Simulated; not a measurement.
# NbH: before and after

All numbers below come from an electronic-structure code, DFT r2SCAN, scalar-relativistic, plane waves, PAW. Settings: cutoff 500 eV, Γ-centred meshes no coarser than 0.19 Å⁻¹ for metals and 0.3 Å⁻¹ for insulators (2π included), Gaussian smearing.

The start was the caesium chloride type (Pm-3m, No. 221), relaxed within its symmetry. A cell of 8 atoms (4 times the primitive one) was then disturbed at random, relaxed without symmetry and relaxed once more on a fine mesh. The k mesh leaves about 4 meV/atom of noise in metals.

Before:

```
Nb H
1.0
     2.75555    0.00000    0.00000
     0.00000    2.75555    0.00000
     0.00000    0.00000    2.75555
Nb H
1 1
Cartesian
  0.0000 0.0000 0.0000
  1.3778 1.3778 1.3778
```

After:

Space group R-3m:H (No. 166). a = 3.173 Å, b = 3.173 Å, c = 6.895 Å, α = 90.00°, β = 90.00°, γ = 120.00°
| atom | site | symmetry | x | y | z |
| --- | --- | --- | --- | --- | --- |
| Nb | 3a | -3m | 0.0000 | 0.0000 | 0.0000 |
| H | 3b | -3m | 0.3333 | 0.6667 | 0.1667 |

Problem. Is this a distortion of the same structure or a reconstruction, and what lowers the energy?

Solution. A reconstruction, from Pm-3m (No. 221) to R-3m (No. 166). Each Nb has on average 12 Nb contacts in place of 6, longer on average (2.76 → 3.06 Å); H–Nb bonds form, at 2.16 Å where the closest pair was 2.39 Å apart.

Problem. What does it gain?

Solution. 630 meV/atom, with the volume going from 10.46 to 10.02 Å³/atom. Against the elements the energy goes from 0.46 to -0.17 eV/atom.

Cost: 4 runs of about 21 core-minutes in all, on Arm Neoverse V2 (shared hosts).